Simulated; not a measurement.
Molecular dynamics on a 2×3×1 supercell (24 atoms) of CdCAs2 (ordering on zincblende), relaxed with r2SCAN. Forces come from PBEsol: Langevin thermostat and barostat (NPT), 600 K, steps of 3 fs. Spin polarisation is off, nuclei are classical, and the run is far too short for thermal averages. The structure comes from a prototype and may be hypothetical.

```yaml
crystal:
  lattice:
    - [5.9951222088, 0.0, 0.0]
    - [0.0, 8.9926833132, 0.0]
    - [0.0, 0.0, 9.1359388305]
  atoms:
    - { symbol: Cd, position: [0.0, 0.0, 0.0] }
    - { symbol: As, position: [0.0, 0.1666666667, 0.3603164593] }
    - { symbol: C, position: [0.25, 0.1666666667, 0.5] }
    - { symbol: As, position: [0.25, 0.0, 0.6396835407] }
    - { symbol: Cd, position: [0.0, 0.3333333333, 0.0] }
    - { symbol: As, position: [0.0, 0.5, 0.3603164593] }
    - { symbol: C, position: [0.25, 0.5, 0.5] }
    - { symbol: As, position: [0.25, 0.3333333333, 0.6396835407] }
    - { symbol: Cd, position: [0.0, 0.6666666667, 0.0] }
    - { symbol: As, position: [0.0, 0.8333333333, 0.3603164593] }
    - { symbol: C, position: [0.25, 0.8333333333, 0.5] }
    - { symbol: As, position: [0.25, 0.6666666667, 0.6396835407] }
    - { symbol: Cd, position: [0.5, 0.0, 0.0] }
    - { symbol: As, position: [0.5, 0.1666666667, 0.3603164593] }
    - { symbol: C, position: [0.75, 0.1666666667, 0.5] }
    - { symbol: As, position: [0.75, 0.0, 0.6396835407] }
    - { symbol: Cd, position: [0.5, 0.3333333333, 0.0] }
    - { symbol: As, position: [0.5, 0.5, 0.3603164593] }
    - { symbol: C, position: [0.75, 0.5, 0.5] }
    - { symbol: As, position: [0.75, 0.3333333333, 0.6396835407] }
    - { symbol: Cd, position: [0.5, 0.6666666667, 0.0] }
    - { symbol: As, position: [0.5, 0.8333333333, 0.3603164593] }
    - { symbol: C, position: [0.75, 0.8333333333, 0.5] }
    - { symbol: As, position: [0.75, 0.6666666667, 0.6396835407] }
kpoints:
  mp_grid: { grid: [2, 2, 2] }
hamiltonian:
  xc: pbesol
scf:
  occupations: { method: fermi_dirac, width: 0.052 }
md:
  ensemble: npt_langevin
  temperature: 600
  timestep: 3.0
  n_steps: 40
  initial_velocities: maxwell_boltzmann
  seed: 4578
```

Run as `dft run input.yaml --threads 4 --pin off --max-ram 3686MiB --backend cpu --events-out ev --progress --plain --runs-dir out`. It ended after 7.6 min on 4 threads of Arm Neoverse N1, with other jobs on the host, load about 0.9 per core; peak host memory 2.7 GiB.

| step | t (fs) | T (K) | free energy F from step 0 (meV/atom) | kinetic energy (meV/atom) | pressure (GPa) | volume (Å³/atom) | largest force (eV/Å) |
| --- | --- | --- | --- | --- | --- | --- | --- |
| 0 | 0 | 575 | 0.0 | 74.3 | -0.36 | 20.52 | 0.09 |
| 1 | 3 | 587 | 2.6 | 75.8 | -0.38 | 20.52 | 0.74 |
| 2 | 6 | 538 | 9.5 | 69.6 | -0.38 | 20.53 | 1.47 |
| 3 | 9 | 468 | 17.6 | 60.5 | -0.40 | 20.53 | 2.05 |
| 4 | 12 | 450 | 23.9 | 58.2 | -0.42 | 20.54 | 2.32 |
| 5 | 15 | 485 | 26.8 | 62.7 | -0.46 | 20.54 | 2.11 |
| 6 | 18 | 476 | 26.6 | 61.5 | -0.58 | 20.55 | 1.91 |
| 7 | 21 | 498 | 24.3 | 64.4 | -0.75 | 20.56 | 1.71 |
| 8 | 24 | 582 | 22.3 | 75.3 | -0.90 | 20.56 | 1.58 |
| 9 | 27 | 571 | 23.8 | 73.9 | -1.02 | 20.57 | 1.61 |
| 10 | 30 | 485 | 29.8 | 62.6 | -1.11 | 20.58 | 1.68 |
| 11 | 33 | 438 | 39.2 | 56.6 | -1.10 | 20.59 | 2.06 |
| 12 | 36 | 391 | 48.5 | 50.5 | -1.08 | 20.60 | 2.60 |
| 13 | 39 | 367 | 53.0 | 47.5 | -1.10 | 20.60 | 2.70 |
| 14 | 42 | 398 | 52.4 | 51.4 | -1.14 | 20.60 | 2.57 |
| 15 | 45 | 420 | 48.7 | 54.3 | -1.20 | 20.60 | 2.03 |
| 16 | 48 | 498 | 44.7 | 64.3 | -1.18 | 20.58 | 1.93 |
| 17 | 51 | 493 | 43.3 | 63.7 | -1.12 | 20.56 | 2.06 |
| 18 | 54 | 435 | 44.8 | 56.2 | -1.01 | 20.52 | 2.15 |
| 19 | 57 | 391 | 47.0 | 50.6 | -0.85 | 20.49 | 2.18 |
| 20 | 60 | 414 | 48.2 | 53.5 | -0.63 | 20.47 | 2.07 |

The temperature starts at 575 K, is lowest at step 13 (367 K, 39 fs) and ends at 414 K. The thermostat hasn't had time to restore it. The atoms start on their lattice sites with kinetic energy alone, so much of it first passes into potential energy. The job's limit cut the run after 20 of 40 steps.

Positions (Å) and forces (eV/Å) at step 20:
```
cell (Å): 5.990 0.000 0.000; 0.000 8.985 0.000; 0.000 0.000 9.128
Cd   0.066  -0.126  -0.039    -0.113  -0.012   0.001
As   0.065   1.488   3.353     0.142  -0.122   0.004
C    1.581   1.473   4.671    -0.702  -0.531  -0.881
As   1.531  -0.161   5.811    -0.353   1.534   0.877
Cd  -0.052   2.824   0.076     0.527   0.063   0.046
As  -0.025   4.795   3.160    -1.016  -1.192   0.538
C    1.344   4.537   4.527     1.080  -1.133  -0.647
As   1.391   3.023   5.843    -0.010   0.006  -0.150
Cd   0.142   5.909   0.142     0.123  -0.133  -0.121
As   0.074   7.429   3.144    -1.529   0.505   0.218
C    1.443   7.465   4.484     0.303  -0.617   0.973
As   1.413   5.946   5.805    -0.182   0.781   0.057
Cd   2.985  -0.015   0.009     0.076   0.004   0.025
As   2.978   1.303   3.201     0.478   0.809   1.308
C    4.536   1.457   4.555    -0.668   0.268  -0.011
As   4.505   0.026   5.908     0.400  -0.547  -0.986
Cd   3.206   2.947   0.023    -0.531   0.111  -0.015
As   2.901   4.228   3.217    -0.252   0.745   0.498
C    4.380   4.484   4.500     0.640   0.959  -0.508
As   4.399   3.030   5.761     0.443  -0.459  -0.130
Cd   3.200   6.005   0.123    -0.084  -0.041   0.084
As   2.942   7.692   3.352     1.564  -0.709  -1.149
C    4.546   7.520   4.500    -0.229   0.250   0.567
As   4.558   6.046   5.799    -0.109  -0.538  -0.595
```
